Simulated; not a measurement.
Al, simple cubic: geometry optimisation

Level of theory: DFT, r2SCAN, plane waves (500 eV) with PAW, scalar-relativistic. The PAW files were generated under PBE, with cores re-solved for the functional.

k-point mesh 12×12×12, Fermi-Dirac smearing 0.1 eV, no spin polarisation. Cell and atoms relax.

Starting structure:

```yaml
crystal:
  lattice:
    - [2.6173666896, 0.0, 0.0]
    - [0.0, 2.6173666896, 0.0]
    - [0.0, 0.0, 2.6173666896]
  atoms:
    - { symbol: Al, position: [0.0, 0.0, 0.0] }
hamiltonian:
  xc: r2scan
  pseudopotentials:
    kind: paw
    paw:
      Al: "pseudopotentials/Al.paw"
basis:
  ecutwfc: 500
  fft_grid_basis: typed
kpoints:
  mp_grid: { grid: [12, 12, 12], shift: [0, 0, 0] }
magnetization:
  spin_polarized: false
scf:
  occupations: { method: fermi_dirac, width: 0.1 }
relax:
  max_steps: 60
  f_tol: 0.01
  cell: {}
```

The pressure at the start is 7.5 GPa. By how much does the volume change?

From 17.93 to 19.82 Å³ per atom, 10.5 %. The final cell has a = 2.706 Å.

How much energy does the relaxation gain?

40.3 meV per atom.

Path of the relaxation (the plane waves are chosen anew near the end, which can shift the energy a little):

| step | E − E(final) (meV/atom) | V (Å³/atom) | P (GPa) | max force (eV/Å) |
| --- | --- | --- | --- | --- |
| 0 | 40.34 | 17.931 | 7.52 | 0.000 |
| 1 | 1.05 | 19.492 | 1.03 | 0.000 |
| 2 | 0.06 | 19.763 | 0.17 | 0.000 |
| 3 | 0.04 | 19.817 | 0.01 | 0.000 |
| 4 | 0.00 | 19.817 | 0.00 | 0.000 |

Run time: the r2SCAN relaxation behind this needed 8.7 s (wall time) on one thread of Intel Xeon Platinum 8259CL (Skylake/Cascade Lake). The command was `dft run input.yaml --threads 1 --pin off --max-ram 3584MiB --backend cpu --events-out ev --progress --plain --runs-dir out`. The host was shared, and the program was a development build.
